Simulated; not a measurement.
All numbers below come from DFT PBE, scalar-relativistic, plane waves, PAW. Cutoff 420 eV, Γ-centred 4×4×4 mesh (10-atom cell), Gaussian smearing of 0.02 eV, no spin polarisation.

The zero of energy is the elements' standard structures at the same level; no fitted shifts are applied.

**Question.** Find a candidate cubic semiconductor made of Be and Se, with a gap near 2.6 eV, a formation energy near −0.60 eV/atom and about 23 Å³ per atom, in a cell of 10 atoms.

**Answer.** BeSe, space group F-43m (No. 216). Around Be on a site of symmetry -43m lie 4 Se at 2.17 Å; Be on a site of symmetry 3m is surrounded by 4 Se at 2.27–2.31 Å; around Se on a site of symmetry 3m lie 4 Be at 2.17–2.27 Å; Se on a site of symmetry -43m has 4 Be at 2.31 Å.

```
Be Se
1.0
     0.00000    4.85294    4.85294
     4.85294    0.00000    4.85294
     4.85294    4.85294    0.00000
Be Se
5 5
Direct
  0.75000 0.75000 0.75000
  0.11234 0.11234 0.66297
  0.66297 0.11234 0.11234
  0.11234 0.11234 0.11234
  0.11234 0.66297 0.11234
  0.87906 0.36282 0.87906
  0.36282 0.87906 0.87906
  0.87906 0.87906 0.87906
  0.87906 0.87906 0.36282
  0.25000 0.25000 0.25000
```

| Item | Value |
| --- | --- |
| Volume per atom | 22.86 Å³ |
| Density | 3.20 g/cm³ |
| Energy over the elements | −0.601 eV/atom |
| Gap on the 4×4×4 mesh of the 10-atom cell | 2.57 eV |

The structure comes from a generated guess, relaxed at this level; another structure or a mixture of phases may lie lower. Other answers may fit too; this one was computed.

Kohn–Sham gaps at this level usually fall short of measured ones. The reference form of Se is held partly by dispersion forces, which this level lacks. A structure relaxed within its symmetry needn't be a true minimum.

Wall time of the runs with 10 atoms in the input, where recorded: PBE single point, 7.6 s; PBE cell relaxation (2 runs), 22 to 54 s each. They ran on one thread of Arm Neoverse V1. Launch command: `dft run input.yaml --threads 1 --pin off --max-ram 2560MiB --backend cpu --events-out ev --progress --plain --runs-dir out`. The times give a sense of scale, and aren't a controlled comparison. The hosts were shared, so the times are rough. The program was a development build.
